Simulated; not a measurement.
# A plane-wave run on ZrBeAs

The input, for the program (plane waves, PAW):

```yaml
crystal:
  lattice:
    - [3.98984747, -0.02508791, 0.03679414]
    - [-0.02508791, 3.93700251, -0.02460707]
    - [0.06103532, -0.04081984, 6.67626324]
  atoms:
    - { symbol: As, position: [0.005819, 0.505706, 0.775542] }
    - { symbol: As, position: [0.491796, 0.992402, 0.231826] }
    - { symbol: Zr, position: [0.982487, 0.498131, 0.366239] }
    - { symbol: Zr, position: [0.504732, 0.970885, 0.631071] }
    - { symbol: Be, position: [0.040258, 0.005377, 0.006136] }
    - { symbol: Be, position: [0.465632, 0.546445, 0.020345] }
kpoints:
  mp_grid: { grid: [5, 5, 3], shift: [0.0, 0.0, 0.0] }
magnetization:
  noncollinear: true
  spin_orbit: true
scf:
  occupations: { method: fermi_dirac }
  lower_state_search: "off"
  max_iter: 200
hamiltonian:
  pseudopotentials: { kind: paw_fr }
  xc: pbe
basis:
  ecutwfc: 420
  fft_grid_basis: typed
output:
  forces: true
  stress: true
  eigenvalues: true
  bader: true
  populations: true
  elf: true
  write_potential: true
  volumetric_format: npy
  dos:
    e_range: [-12, 8]
    de: 0.05
    projected: { site_lists: { As: [As], Be: [Be], Zr: [Zr] } }
    method: { smearing: { sigma: 0.1, scheme: gaussian } }
checkpoint:
  read: saved_state
```

The saved state is an earlier solution for the same cell, perhaps on another mesh. The state carries no moments; the state need not be the lowest.

Parts of the output:

```
Magnetization: |M| = 0.0000 μB,  M = (+0.0000, +0.0000, +0.0000) μB
Absolute magnetization: 0.0000 μB (∫|m|)
  site 0: m = (+0.0000, +0.0000, +0.0000) μB, |m| = 0.0000 μB  (R = 1.02 Å)
  site 1: m = (+0.0000, +0.0000, +0.0000) μB, |m| = 0.0000 μB  (R = 0.92 Å)
  site 2: m = (+0.0000, +0.0000, +0.0000) μB, |m| = 0.0000 μB  (R = 1.13 Å)
  site 3: m = (+0.0000, +0.0000, +0.0000) μB, |m| = 0.0000 μB  (R = 1.10 Å)
  site 4: m = (+0.0000, +0.0000, +0.0000) μB, |m| = 0.0000 μB  (R = 0.98 Å)
  site 5: m = (+0.0000, +0.0000, +0.0000) μB, |m| = 0.0000 μB  (R = 0.92 Å)
Free energy (F): -18269.1134 eV
Harris-Foulkes:  -18269.1134 eV  (|F-HF|=2.37e-9)
Internal energy: -18268.9814 eV  (E = F + TS)
E sigma→0 (E₀):  -18269.0474 eV
Entropy (-TS):   -0.1321 eV (-22.012 meV/atom)
Fermi energy:    12.4868 eV
--- Per-component energies (eV) ---
  E_band       = -639.9246
  E_kinetic    = 905.7913
  E_local      = -5000.6434  (includes V_loc(G=0)·N_el)
  E_nonlocal   = -1170.3311
  E_hartree    = 2453.9674
  E_xc         = -518.6005
  E_vxc        = -578.8735  (∫ρ·V_xc dr)
  E_paw        = -9701.9486  (= ΣΔE_a)
  E_vpaw       = 296.1963  (= ΣTr[D̂ρ^β])
  E_aug_tail   = 0.0000  (compensation charges beyond the density's cutoff)
  E_ewald      = -5237.2165
  E_smearing   = -0.1321  (= −TS)
--- Forces (eV/Å), atoms counted from 1 ---
  atom   1  As    -0.2064    -0.4028     0.3056
  atom   2  As     0.2088     0.4137    -0.0200
  atom   3  Zr     0.0995    -0.0171    -1.2568
  atom   4  Zr    -0.0163     0.2736     1.6804
  atom   5  Be    -0.0368     0.0371    -0.1543
  atom   6  Be    -0.0488    -0.3045    -0.5549
--- Stress (GPa, compression-positive) ---
      -12.9735      -0.1204      -0.5288
       -0.1204     -12.5099       1.0752
       -0.5288       1.0752      -1.3001
  P = ⅓ Tr σ = -8.9278 GPa (-89.278 kbar)
--- Löwdin populations: 6 sites ---
  site symbol       q [e]
     0     As     15.7513
     1     As     15.7646
     2     Zr     11.9681
     3     Zr     11.8949
     4     Be      0.6987
     5     Be      0.6938
  spilling = 0.0212 (of n_electrons = 58.0000)
--- Bader charges: 6 sites ---
  site symbol  charge [e]  shift [e]  m_x [muB]  m_y [muB]  m_z [muB]
     0     As     -2.0709     0.0005     0.0000     0.0000     0.0000
     1     As     -2.3017     0.0005     0.0000     0.0000     0.0000
     2     Zr      1.0098     0.0001     0.0000     0.0000     0.0000
     3     Zr      1.0320     0.0002     0.0000     0.0000     0.0000
     4     Be      1.1692     0.0004     0.0000     0.0000     0.0000
     5     Be      1.1616     0.0007     0.0000     0.0000     0.0000
```

Origin: a known structure type with other elements, at an estimated volume, so it need not be a known compound. Caveats: the k mesh is coarse if the cell is a metal; atoms or cell far from equilibrium.

Timing: the run behind this (6 atoms in its input) took 2.3 min (wall time) on 2 threads (processor not recorded). The program was a development build.
